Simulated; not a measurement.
Input

```yaml
crystal:
  lattice:
    - [3.8879392462, 0.0, 0.0]
    - [-1.9439696231, 3.3670541556, 0.0]
    - [0.0, 0.0, 2.3573424453]
  atoms:
    - { symbol: Ni, position: [0.0, 1.0, 0.0], spin: 0.631 }
    - { symbol: Ni, position: [0.3333333333, 0.6666666667, 0.5], spin: 0.678 }
    - { symbol: Ni, position: [0.6666666667, 0.3333333333, 0.5], spin: 0.678 }
hamiltonian:
  xc: blyp
  pseudopotentials:
    kind: paw
    paw:
      Ni: "pseudopotentials/Ni.paw"
basis:
  ecutwfc: 420
  fft_grid_basis: typed
kpoints:
  mp_grid: { grid: [10, 10, 14], shift: [0, 0, 0] }
magnetization:
  spin_polarized: true
scf:
  occupations: { method: fermi_dirac, width: 0.05 }
  lower_state_search: "off"
output:
  stress: true
  write_density: true
  write_potential: true
  elf: true
  volumetric_format: npy
```

Terminal output

```
Engine: dft, x86_64-unknown-linux-gnu
Pseudopotentials: kind: paw
Pseudopotential: Ni, paw, valence charge 18, recommended cutoff 420 eV (normal) 
Functional definition: BLYP
  parameter beta = 0.0042
  parameter a = 0.04918
  parameter b = 0.132
  parameter c = 0.2533
  parameter d = 0.349
  exchange = b88_x(beta = beta)
  correlation = lyp_c(a = a, b = b, c = c, d = d)
Crystal: 3 atoms, lattice volume = 30.860 Å³
Basis set: ecut = 420 eV, 619 PW (Γ), exchange–correlation on 54×54×32 points (8 copies of the dense FFT grid, shifted against one another)
Bands: 34, of which v1, the nominal top of the filled ones, is band 27 counted from 1 (26 counted from 0)
Symmetry: 24 space group operations
Space group: P6/mmm (ITA 191), of the structure as read, at distance tolerance 3.1e-5 Å
Magnetic group: BNS 191.233 (UNI 1463), of the structure as read, at distance tolerance 3.1e-5 Å
k-points: 112 of 1400
Non-local potential: Ni, projectors of the file, l = 0: 3, l = 1: 2, l = 2: 3, l = 3: 1
PAW form: soft (Blöchl's): semilocal exchange-correlation on the pseudo side does not see the compensation charge
PAW frozen core: Ni, regenerated for the run's functional, and the local potential with it (the file was generated under x = pbe(κ = 0.804, μ = 0.2195149727645171), c = pbe(β = 0.06672455060314922))
PAW one-centre angular grid: Ni, 590 points (default); XC on 64 Gauss nodes
Initial density: superposition of atomic densities (chi_scale 0.1, normalization cell)
Starting moments: Σ|m| = 1.987 μB on 3 of 3 sites
Initial wavefunctions: pseudopotential atomic-orbital guess
Functional: x = b88, c = lyp
iter 1 solved again at ethr=1.24e-3 eV; its pass at ethr=3.10e-3 eV (dr2=6.69e-1 eV) is discarded
SCF iter   1: F=—  HF=-17544.251072 eV  |F-HF|=—  |Δ(HF+E_count)|=         —  Δρ=3.33e-2 (↑3.31e-2 ↓3.33e-2)  dr2=6.68e-1  dr2_m=2.90e-2  M=1.658 μB ∫|m|=1.738 μB  β_m=0.30  ethr=1.24e-3  ⟨swp⟩=1.3  Hψ=34896  notcnv=0
SCF iter   2: F=—  HF=-17544.233797 eV  |F-HF|=—  |Δ(HF+E_count)|=   1.73e-2  Δρ=3.34e-2 (↑1.65e-2 ↓3.34e-2)  dr2=4.54e-1  dr2_m=4.21e-2  M=1.628 μB ∫|m|=1.729 μB  β_m=0.30  ethr=1.24e-3  ⟨swp⟩=3.0  Hψ=12193  notcnv=0
...
SCF iter  16: F=—  HF=-17544.211669 eV  |F-HF|=—  |Δ(HF+E_count)|=   3.36e-5  Δρ=2.17e-4 (↑1.16e-4 ↓2.17e-4)  dr2=1.25e-5  dr2_m=2.47e-6  M=1.708 μB ∫|m|=1.900 μB  β_m=0.68  ethr=9.47e-8  ⟨swp⟩=2.1  Hψ=11083  notcnv=0  defer=268
SCF iter  17: F=—  HF=-17544.211677 eV  |F-HF|=—  |Δ(HF+E_count)|=   7.91e-6  Δρ=4.47e-5 (↑2.58e-5 ↓4.47e-5)  dr2=5.15e-7  dr2_m=1.30e-7  M=1.708 μB ∫|m|=1.900 μB  β_m=0.73  ethr=2.32e-8  ⟨swp⟩=2.2  Hψ=10028  notcnv=0  defer=268
SCF iter  18: F=—  HF=-17544.211677 eV  |F-HF|=—  |Δ(HF+E_count)|=   1.74e-7  Δρ=2.05e-5 (↑1.18e-5 ↓2.05e-5)  dr2=1.53e-7  dr2_m=1.84e-8  M=1.708 μB ∫|m|=1.900 μB  β_m=0.83  ethr=9.54e-10  ⟨swp⟩=2.1  Hψ=9478  notcnv=0  defer=268
SCF iter  19: F=—  HF=-17544.211677 eV  |F-HF|=—  |Δ(HF+E_count)|=   2.34e-8  Δρ=2.22e-5 (↑7.13e-6 ↓2.22e-5)  dr2=2.20e-7  dr2_m=1.98e-8  M=1.708 μB ∫|m|=1.900 μB  β_m=0.67  ethr=1.85e-10  ⟨swp⟩=11.0  Hψ=47775  notcnv=0
SCF iter  20: F=-17544.211677 eV  HF=-17544.211677 eV  |F-HF|=1.13e-8  |Δ(HF+E_count)|=   8.80e-9  Δρ=6.39e-6 (↑1.75e-6 ↓6.39e-6)  dr2=1.16e-8  dr2_m=1.80e-9  M=1.708 μB ∫|m|=1.900 μB  ethr=1.85e-10  ⟨swp⟩=5.7  Hψ=42354  notcnv=0
SCF 1 converged in 20 iterations: F = -17544.211677 eV  dr2 = 1.16e-8
SCF converged after 20 iterations
Magnetization: 1.7081 μB (27.8540 up, 26.1460 down)
Absolute magnetization: 1.9025 μB (∫|ρ↑−ρ↓|, with the PAW one-centre terms)
Spin contamination: 0.0147 ħ² per cell (⟨S²⟩ above its minimum at these occupations)
Per-site moments (μB) at R_I (Å): [(0.5571422804291618, 0.97240375868625), (0.6205103892481846, 0.9259398927872117), (0.6205103892481852, 0.9259398927872117)]
Free energy (F): -17544.211677 eV
Harris-Foulkes:  -17544.211677 eV  (|F-HF|=1.13e-8)
Internal energy: -17544.165144 eV  (E = F + TS)
E sigma→0 (E₀):  -17544.188411 eV
Entropy (-TS):   -0.046533 eV (-15.511 meV/atom)
Fermi energy:    19.902979 eV
--- Per-component energies (eV) ---
  E_band       = -759.205241
  E_kinetic    = 854.677623
  E_local      = -10070.622094  (includes V_loc(G=0)·N_el)
  E_nonlocal   = 1896.764250
  E_hartree    = 4230.043134
  E_xc         = -251.382631
  E_vxc        = -323.742393  (∫ρ·V_xc dr)
  E_paw        = -4924.496250  (= ΣΔE_a)
  E_vpaw       = -1576.367866  (= ΣTr[D̂ρ^β])
  E_aug_tail   = 0.001295  (compensation charges beyond the density's cutoff)
  E_ewald      = -9279.161983
  E_core_change = 0.011512  (= ΣΔE_core)
  E_smearing   = -0.046533  (= −TS)
  E_closure    = -0.000000  (closes the sum)
  Σ components = -17544.211677   (vs F -17544.211677, Δ=0.00e0)
--- Stress (GPa, compression-positive) ---
       28.484754       0.000000      -0.000000
        0.000000      28.484754      -0.000000
       -0.000000      -0.000000      27.155197
  P = ⅓ Tr σ = 28.0416 GPa (280.416 kbar)
--- Band table (eV; the first three rows and the last of 224) ---
  k-point 0 ↑: bands = ["-83.5832", "-83.5185", "-83.4063", "-44.2361", "-44.2361", "-44.0324", "-44.0324", "-43.9083", "-43.8159", "-43.8159", "-43.7883", "-43.7505", "10.5899", "15.3686", "16.5869", "16.5869", "16.6029", "16.6029", "16.7755", "17.2052", "17.7424", "17.7424", "18.3306", "18.3306", "18.3465", "18.3465", "19.5458", "19.5458", "26.4037", "26.4037", "26.4702", "26.4702", "28.7670", "28.9051"]
  k-point 1 ↑: bands = ["-83.5819", "-83.5174", "-83.4053", "-44.2350", "-44.2350", "-44.0305", "-44.0305", "-43.9182", "-43.8159", "-43.8159", "-43.7992", "-43.7603", "10.7387", "15.4548", "16.5378", "16.5378", "16.5523", "16.5523", "16.9092", "17.2935", "17.6686", "17.6686", "18.3364", "18.3364", "18.4228", "18.4228", "19.5054", "19.5054", "26.5715", "26.5715", "26.6103", "26.6103", "28.8171", "28.9408"]
  k-point 2 ↑: bands = ["-83.5784", "-83.5143", "-83.4023", "-44.2319", "-44.2319", "-44.0251", "-44.0251", "-43.9458", "-43.8295", "-43.8161", "-43.8161", "-43.7880", "11.1765", "15.6917", "16.3977", "16.3977", "16.4037", "16.4037", "17.2936", "17.5552", "17.5579", "17.5579", "18.2977", "18.2977", "18.6022", "18.6022", "19.4090", "19.4090", "27.0162", "27.0162", "27.0564", "27.0564", "28.9607", "29.0475"]
  k-point 111 ↓: bands = ["-82.7484", "-82.7404", "-82.6862", "-43.4921", "-43.3555", "-43.3278", "-43.3160", "-43.3032", "-43.2910", "-43.1702", "-43.1498", "-43.1446", "15.3259", "16.1298", "16.5647", "16.6548", "16.7107", "16.8474", "17.7226", "18.1483", "18.3378", "18.4708", "19.0021", "20.0151", "20.1432", "20.2630", "20.5237", "21.7546", "23.4084", "24.6661", "26.5341", "26.8077", "27.8673", "35.7329"]
```

Command:

```sh
dft run input.yaml --threads 2 --pin off --max-ram 5120MiB --backend cpu --events-out ev --progress --plain --runs-dir out
```

On 2 threads of Intel(R) Xeon(R) Platinum 8375C CPU @ 2.90GHz (Ice Lake) (shared host) this took about 14 s of wall time and 25 s of CPU time.
